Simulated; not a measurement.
The calculation used an electronic-structure code, DFT PBE, scalar-relativistic, plane waves, PAW. Settings of the last relaxation (12-atom cell): 420 eV, 6×6×4 k points, Gaussian smearing of 0.02 eV, no spin polarisation.

Formation energies are uncorrected and refer to the elements' standard structures at the same level.

Problem. Propose a candidate for an orthorhombic semiconductor with formula Be2CdS3, with a gap near 2.5 eV, a formation energy near −0.84 eV/atom and about 18 Å³ per atom, in a cell of 12 atoms.

Solution. Be2CdS3, space group Cmc2_1 (No. 36). Around Be on its first site lie 4 S at 2.14–2.22 Å; Be on its second site is surrounded by 4 S at 2.11–2.15 Å; around Cd lie 4 S at 2.50–2.58 Å; around S on its first site lie 3 Be at 2.14–2.15 Å and 1 Cd at 2.58 Å; 2 more sites not described.

```
Be Cd S
1.0
     1.80771   -9.76640    0.00000
     1.80771    9.76640    0.00000
     0.00000    0.00000    6.13201
Be Cd S
4 2 6
Direct
  0.22075 0.77925 0.05469
  0.44255 0.55745 0.44900
  0.77925 0.22075 0.55469
  0.55745 0.44255 0.94900
  0.88989 0.11011 0.94765
  0.11011 0.88989 0.44765
  0.88838 0.11162 0.52728
  0.11162 0.88838 0.02728
  0.24038 0.75962 0.41067
  0.53791 0.46209 0.61077
  0.75962 0.24038 0.91067
  0.46209 0.53791 0.11077
```

| Item | Value |
| --- | --- |
| Volume per atom | 18.04 Å³ |
| Density | 3.48 g/cm³ |
| Formation energy | −0.835 eV/atom |
| Gap on the 6×6×4 mesh of the 12-atom cell | 2.50 eV |

The cell was found from a structure generator's guess, not taken from experiment. Other answers may fit too; this one was computed.

Kohn–Sham gaps at this level usually fall short of measured ones. The reference form of S is held partly by dispersion forces, which this level lacks. A structure relaxed within its symmetry needn't be a true minimum.

Wall times with 12 atoms in the input, where recorded: PBE single point, 9.1 s; PBE cell relaxation, 24 s. They ran on 4 threads of Arm Neoverse V2. Launch command: `dft run input.yaml --threads 4 --pin off --max-ram 8192MiB --backend cpu --events-out ev --progress --plain --runs-dir out`. Each time covers all that its run computed. The hosts were shared with other jobs. The program was a development build.
